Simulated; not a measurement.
The guess for In2GaAs3 was proposed by analogy with related compounds (P3m1, No. 156). Its size is a guess.

```cif
data_structure
_symmetry_space_group_name_H-M 'P3m1'
_symmetry_Int_Tables_number 156
_cell_length_a 4.1900
_cell_length_b 4.1900
_cell_length_c 10.2700
_cell_angle_alpha 90.000
_cell_angle_beta 90.000
_cell_angle_gamma 120.000
_cell_volume 156.15
loop_
_atom_site_label
_atom_site_type_symbol
_atom_site_symmetry_multiplicity
_atom_site_Wyckoff_symbol
_atom_site_fract_x
_atom_site_fract_y
_atom_site_fract_z
_atom_site_occupancy
In1 In 1 b 0.33333 0.66667 0.33330 1
In2 In 1 c 0.66667 0.33333 0.66670 1
Ga1 Ga 1 a 0.00000 0.00000 0.00000 1
As1 As 1 a 0.00000 0.00000 0.25000 1
As2 As 1 c 0.66667 0.33333 0.91670 1
As3 As 1 b 0.33333 0.66667 0.58330 1
```

These are results of an electronic-structure code, DFT PBE, scalar-relativistic, plane waves, PAW, not measurements. Cutoff 420 eV, Gaussian smearing, Γ-centred meshes. Cell and atoms relax first on a coarse mesh, the cell is then made exact in the group found at 0.06 to 0.08 Å, and last on a converged mesh; the steps can't lower the symmetry of their start. No spin polarisation.

A guess keeps its type if space group and coordination stay and the shape of the cell changes little (axis ratios within about 15 %, angles within 6°); the volume may change.

Q: Does it keep its structure type, or change into something else?

A: It keeps its type. The symmetry stays P3m1 (No. 156). The volume per atom grows by 6.2 %, from 26.0 to 27.6 Å³. The shortest distance goes from 2.57 Å (Ga–As and In–As) to 2.49 Å (Ga–As). The ratio c/a of the conventional cell changes by a factor of 1.00. Counting neighbours within 15 % of an atom's shortest distance, the start has As 4, Ga 4, In 4 and the end As 4, Ga 4, In 4.

The zero of energy is the elements' standard structures at the same level; no fitted shifts are applied.

Q: At what energy does it end?

A: −0.26 eV/atom.

The last run used a 12×12×4 mesh (in the run's order of axes) for its 6-atom cell and Gaussian smearing of 0.10 eV. The reference form of As is held partly by dispersion forces, which this level lacks. A structure relaxed within its symmetry needn't be a true minimum. Another cell of the same search, in Imm2, lies 14 meV/atom lower, so this cell isn't the stable form at this level.

Time and hardware: 3 of the runs behind this (PBE cell relaxation; inputs of 6 atoms) took 48 s to 8.9 min of wall time each, on one thread of Intel Xeon at 2.7 GHz. Launch command: `dft run input.yaml --threads 1 --pin off --max-ram 2560MiB --backend cpu --events-out ev --progress --plain --runs-dir out`. The hosts were shared, and the program was a development build.
